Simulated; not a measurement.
## Notes on BaBiAu

```
Au Bi Ba
1.0
     2.43745    4.22178    0.00000
    -2.43745    4.22178    0.00000
     0.00000    0.00000    9.24889
Au Bi Ba
2 2 2
Direct
  0.00000 0.00000 0.00000
  0.00000 0.00000 0.50000
  0.33330 0.33340 0.75000
  0.66660 0.66670 0.25000
  0.33330 0.33340 0.25000
  0.66660 0.66670 0.75000
```

Method: r2SCAN, no spin polarisation; PAW, plane waves to 500 eV, 6×6×3 Γ-centred mesh, cold occupations (width 0.0298 eV), atoms fixed.

(1) Metal or insulator?

(2) What do density and ELF say about some of the short contacts?

(3) Give the Bader charges.

(4) What is the formation energy?

Origin: a known structure type with other elements, at an estimated volume, so it need not be a known compound.

Results:

(1) It is a metal, with about 2.2 states/eV a cell as the mean within 0.25 eV of the Fermi level, mostly Bi p (62 %).

(2) Bi–Ba at 2.81 Å: least valence density 0.38 e/Å³ and ELF 0.27 there. Au–Bi at 3.64 Å: least valence density 0.12 e/Å³ and ELF 0.27 there. Au–Ba at 3.64 Å: least valence density 0.08 e/Å³ and ELF 0.07 there. Both are smooth PAW fields, read partly inside the augmentation spheres.

(3) Bader charges in e: Ba +1.07, Bi -0.40, Au -0.67. In the mean Ba gives up most and Au takes most.

(4) 0.53 eV an atom against the elements' usual phases (free molecules for gases, crystals otherwise, with no correction for O₂ or N₂), so at this geometry it isn't bound against them. Relaxing would lower it.

Cost: the run behind this (6 atoms in its input) took 39 s (wall time) on one thread (processor not recorded). The program was a development build.
